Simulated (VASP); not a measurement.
# VSe (Pm-3m) in VASP: notebook, part 2 of 2

VASP 6.6.1.

### 3 Single point, PBE+U, collinear spin, ferromagnetic start

Contents of INCAR:

```
PREC = Accurate ; ENCUT = 520
EDIFF = 1E-7 ; ISMEAR = 0
SIGMA = 0.05 ; LREAL = False
LASPH = True ; NELM = 120
ALGO = Fast ; ISIF = 2
LWAVE = False ; LCHARG = True
ISPIN = 2 ; MAGMOM = 2 0
LORBIT = 11 ; NUPDOWN = 0
LMAXMIX = 4 ; LDAU = True
LDAUTYPE = 2 ; LDAUL = 2 -1
LDAUU = 2 0 ; LDAUJ = 0 0
LDAUPRINT = 1 ; GGA = PE
LELF = True ; LVHAR = True
```

Contents of KPOINTS:

```
Automatic mesh
0
Gamma
  6 6 6
```

Contents of POSCAR:

```
VSe
1.0
    3.3195141700      0.0000000000      0.0000000000
    0.0000000000      3.3195141700      0.0000000000
    0.0000000000      0.0000000000      3.3195141700
V Se
1 1
Direct
    0.0000000000      0.0000000000      0.0000000000
    0.5000000000      0.5000000000      0.5000000000
```

Potentials or basis: VASP PAW PBE potentials, release 64 (V_sv, Se).

Launch:

```
$ cat potpaw_PBE.64/V_sv/POTCAR potpaw_PBE.64/Se/POTCAR > POTCAR
$ mpirun -np 1 vasp_std > vasp.out
```

Wall time 43 s (1 thread of Intel Xeon Platinum 8259CL at 2.50GHz (Skylake/Cascade Lake), shared host); peak memory 0.17 GiB.

Results (log left out):

- Free energy: -10.4719 eV
- Pressure: -14.8 GPa
- Net moment: 0.00 μB per cell
- Valence electrons inside the program's atomic spheres: V 11.18; Se 3.81

Eigenvalues of the final occupation matrices:
```csv
site,spin,trace,eigenvalues
site 1 d,1,1.47,0.16 0.16 0.16 0.50 0.50
site 1 d,2,1.47,0.16 0.16 0.16 0.50 0.50
```

Caveat: the moment is held away from its start; the total moment is fixed, so each spin has its own Fermi level. The state reached can hang on the start; a lower one may exist.

### 4 Single point, PBEsol+U, collinear spin, ferromagnetic start

Contents of INCAR:

```
SYSTEM = VSe
PREC = Accurate ; ENCUT = 520
EDIFF = 1E-6 ; ISMEAR = 0
SIGMA = 0.05 ; LREAL = .FALSE.
LASPH = .TRUE. ; NELM = 100
ALGO = Normal ; ISIF = 2
LWAVE = .FALSE. ; LCHARG = .FALSE.
ISPIN = 2 ; MAGMOM = 2 0
LORBIT = 11 ; LMAXMIX = 4
LDAU = .TRUE. ; LDAUTYPE = 2
LDAUL = 2 -1 ; LDAUU = 3 0
LDAUJ = 0 0 ; LDAUPRINT = 1
GGA = PS
```

Contents of KPOINTS:

```
Automatic mesh
0
G
  6 6 6
  0 0 0
```

POSCAR is that of step 3.

Potentials or basis: VASP PAW PBE potentials, release 64 (V_sv, Se).

Launch:

```
$ cat potpaw_PBE.64/V_sv/POTCAR potpaw_PBE.64/Se/POTCAR > POTCAR
$ mpirun -np 1 vasp_std > vasp.out
```

OUTCAR:

```text
SYSTEM = VSe
   PREC = Accurate
   ENCUT = 520
   EDIFF = 1E-6
   ISMEAR = 0
   LREAL = .FALSE.
   LASPH = .TRUE.
   NELM = 100
   ISIF = 2
   ISPIN = 2
   LORBIT = 11
   GGA = PS

 ion  position               nearest neighbor table
   1  0.000  0.000  0.000-
   2  0.500  0.500  0.500-

  LATTYP: Found a simple cubic cell.
 ALAT       =     3.3195141700

  Lattice vectors:

 A1 = (   3.3195141700,   0.0000000000,   0.0000000000)
 A2 = (   0.0000000000,   3.3195141700,   0.0000000000)
 A3 = (   0.0000000000,   0.0000000000,   3.3195141700)

Analysis of symmetry for initial positions (statically):
=====================================================================
 Subroutine PRICEL returns:
 Original cell was already a primitive cell.

 Routine SETGRP: Setting up the symmetry group for a
 simple cubic supercell.

 Subroutine GETGRP returns: Found 48 space group operations
 (whereof 48 operations were pure point group operations)
 out of a pool of 48 trial point group operations.

[... 908 lines left out ...]
     11      10.0278      0.00000
     12      11.6569      0.00000
     13      11.6569      0.00000
     14      12.3893      0.00000

------------------------ aborting loop because EDIFF is reached ----------------------------------------

  FORCE on cell =-STRESS in cart. coord.  units (eV):
  Direction    XX          YY          ZZ          XY          YZ          ZX
  --------------------------------------------------------------------------------------
  -------------------------------------------------------------------------------------
  Total       -1.2977128     -1.2977128     -1.2977128      0.0000000      0.0000000     -0.0000000
  in kB      -56.8415093    -56.8415093    -56.8415093      0.0000000      0.0000000     -0.0000000
  external PRESSURE =     -56.8415093 kB  Pullay stress =       0.0000000 kB

 VOLUME and BASIS-vectors are now :
 -----------------------------------------------------------------------------
  energy-cutoff  :      520.00
  volume of cell :       36.58
      direct lattice vectors                 reciprocal lattice vectors
     3.319514170  0.000000000  0.000000000     0.301248902  0.000000000  0.000000000
     0.000000000  3.319514170  0.000000000     0.000000000  0.301248902  0.000000000
     0.000000000  0.000000000  3.319514170     0.000000000  0.000000000  0.301248902

 POSITION                                       TOTAL-FORCE (eV/Angst)
 -----------------------------------------------------------------------------------
      0.00000      0.00000      0.00000         0.000000      0.000000      0.000000
      1.65976      1.65976      1.65976         0.000000      0.000000      0.000000
 -----------------------------------------------------------------------------------
    total drift:                               -0.000000      0.000000     -0.000000

  FREE ENERGIE OF THE ION-ELECTRON SYSTEM (eV)
  ---------------------------------------------------
  free  energy   TOTEN  =       -11.5118279789 eV

  energy  without entropy=      -11.5115015268  energy(sigma->0) =      -11.51166475

 total charge

# of ion       s       p       d       tot
------------------------------------------
    1        2.161   6.089   3.049  11.298
    2        1.489   2.276   0.052   3.817
--------------------------------------------------
tot          3.650   8.364   3.101  15.115

 magnetization (x)

# of ion       s       p       d       tot
------------------------------------------
    1        0.049   0.039   2.721   2.809
    2        0.014  -0.345   0.031  -0.301
--------------------------------------------------
tot          0.063  -0.306   2.752   2.509
```

It took 43 s on 1 thread of Intel Xeon Platinum 8259CL at 2.50GHz (Skylake/Cascade Lake), shared host; peak memory 0.17 GiB.

Results:

| Quantity | Value |
| --- | --- |
| Free energy | -11.5118 eV |
| Pressure | -5.7 GPa |
| Band gap on the k mesh | none (metal or under the smearing width) |
| Net moment | 2.97 μB per cell |
| Site moments | V +2.81; Se -0.30 μB |
| Valence electrons inside the program's atomic spheres | V 11.30; Se 3.82 |

Levels at points of the mesh, in eV from the Fermi level:
Spin up:
```tsv
k point	band 9	band 10	band 11	band 12	band 13	band 14
(0.00, 0.00, 0.00)	-1.49	-1.49	-0.78	-0.78	-0.78	1.07
(0.50, 0.00, 0.00)	-1.64	-0.68	0.53	1.87	1.87	3.86
(0.50, 0.50, 0.00)	-1.40	-1.40	-0.95	0.15	0.58	2.22
(0.50, 0.50, 0.50)	0.62	0.62	1.43	1.43	1.43	1.60
```
Spin down:
```tsv
k point	band 4	band 5	band 6	band 7	band 8	band 9	band 10	band 11	band 12	band 13
(0.00, 0.00, 0.00)	-36.35	-15.13	-1.59	-1.59	-1.59	0.59	0.59	2.36	3.57	3.57
(0.50, 0.00, 0.00)	-36.35	-14.02	-6.94	-1.58	-1.58	1.61	3.77	4.05	4.76	4.76
(0.50, 0.50, 0.00)	-36.34	-13.27	-5.38	-5.38	-0.22	-0.17	2.55	2.55	2.79	4.31
(0.50, 0.50, 0.50)	-36.40	-12.32	-5.04	-5.04	-5.04	2.74	2.74	2.74	4.37	4.37
```

Eigenvalues of the final occupation matrices:
```
    site  spin  trace               eigenvalues
site 1 d     1   2.90  0.44 0.44 0.67 0.67 0.67
site 1 d     2   0.17  0.01 0.01 0.05 0.05 0.05
```

Caveat: the PAW data sets were made with another functional, which shifts forces and pressure a little. The state reached can hang on the start; a lower one may exist.

### 5 Single point, PBEsol+U, collinear spin, antiferromagnetic start

Contents of INCAR:

```
PREC = Accurate
ENCUT = 520
EDIFF = 1E-7
ISMEAR = 0
SIGMA = 0.05
LREAL = False
LASPH = True
NELM = 100
ALGO = Normal
ISIF = 2
LWAVE = False
LCHARG = False
ISPIN = 2
MAGMOM = 2 -2 0 0
LORBIT = 11
LMAXMIX = 4
LDAU = True
LDAUTYPE = 2
LDAUL = 2 -1
LDAUU = 3 0
LDAUJ = 0 0
LDAUPRINT = 1
GGA = PS
```

Contents of KPOINTS:

```
Automatic mesh
0
Gamma
  5 5 5
```

Contents of POSCAR:

```
VSe
1.0
    0.0000000000      3.3195141700      3.3195141700
    3.3195141700      0.0000000000      3.3195141700
    3.3195141700      3.3195141700      0.0000000000
V Se
2 2
Direct
    0.0000000000      0.0000000000      0.0000000000
    0.5000000000      0.5000000000      0.5000000000
    0.2500000000      0.2500000000      0.2500000000
    0.7500000000      0.7500000000      0.7500000000
```

Launch:

```
$ cat potpaw_PBE.64/V_sv/POTCAR potpaw_PBE.64/Se/POTCAR > POTCAR
$ mpirun -np 1 vasp_std > vasp.out
```

Run time: 82 s. Hardware: 1 thread of Intel Xeon Platinum 8175M at 2.50GHz (Skylake/Cascade Lake), shared host; peak memory 0.24 GiB.

It converged, with:

```
Free energy                                           : -23.1059 eV
Pressure                                              : -5.8 GPa
Band gap on the k mesh                                : none (metal or under the smearing width)
Net moment                                            : 0.00 μB per cell
Site moments                                          : V +2.70, -2.70; Se +0.00 μB
Valence electrons inside the program's atomic spheres : V 11.29; Se 3.83
```

Levels at points of the mesh, in eV from the Fermi level:
Spin up:
```csv
k point,band 16,band 17,band 18,band 19,band 20,band 21,band 22,band 23
"(0.00, 0.00, 0.00)",-1.74,-1.74,-1.74,0.62,0.62,0.62,1.40,1.92
```
Spin down:
```csv
k point,band 16,band 17,band 18,band 19,band 20,band 21,band 22,band 23
"(0.00, 0.00, 0.00)",-1.74,-1.74,-1.74,0.62,0.62,0.62,1.40,1.92
```

Eigenvalues of the final occupation matrices:
```tsv
site	spin	trace	eigenvalues
site 1 d	1	2.87	0.44 0.44 0.44 0.77 0.77
site 1 d	2	0.20	0.03 0.03 0.05 0.05 0.05
site 2 d	1	0.20	0.03 0.03 0.05 0.05 0.05
site 2 d	2	2.87	0.44 0.44 0.44 0.77 0.77
```

Caveat: the PAW data sets were made with another functional, which shifts forces and pressure a little.

### 6 Overview

| level | spin | U | fixed moment (μB) | k mesh | supercell matrix | gap on the mesh (eV) | pressure (GPa) | moment (μB) |
| --- | --- | --- | --- | --- | --- | --- | --- | --- |
| PBE+U | collinear, random start | V d U = 2 eV | - | 6 × 6 × 6 | - | none | -2.6 | 2.97 |
| PBE+U | collinear, ferromagnetic start | V d U = 2 eV | 0 | 6 × 6 × 6 | - | - | -14.8 | 0.00 |
| PBEsol+U | collinear, ferromagnetic start | V d U = 3 eV | - | 6 × 6 × 6 | - | none | -5.7 | 2.97 |
| PBEsol+U | collinear, antiferromagnetic start | V d U = 3 eV | - | 5 × 5 × 5 | [0, 1, 1, 1, 0, 1, 1, 1, 0] | none | -5.8 | 0.00 |

Alike in all rows: task single point; potentials or basis VASP PAW PBE potentials, release 64 (V_sv, Se); cell as given; cutoff (eV) 520; smearing gaussian 0.05 eV.

Every run on the cell as given and a fine mesh finds a metal. The pressure there spans -14.8 GPa (PBE+U) to -2.6 GPa (PBE+U); a positive pressure means that this level wants a larger cell, a negative one a smaller.

Caveats: the PAW data sets were made with another functional, which shifts forces and pressure a little (some runs); the moment is held away from its start (some runs); the total moment is fixed, so each spin has its own Fermi level (some runs).

Total energies depend on the potentials used, so only differences within one code and one set of settings carry meaning.
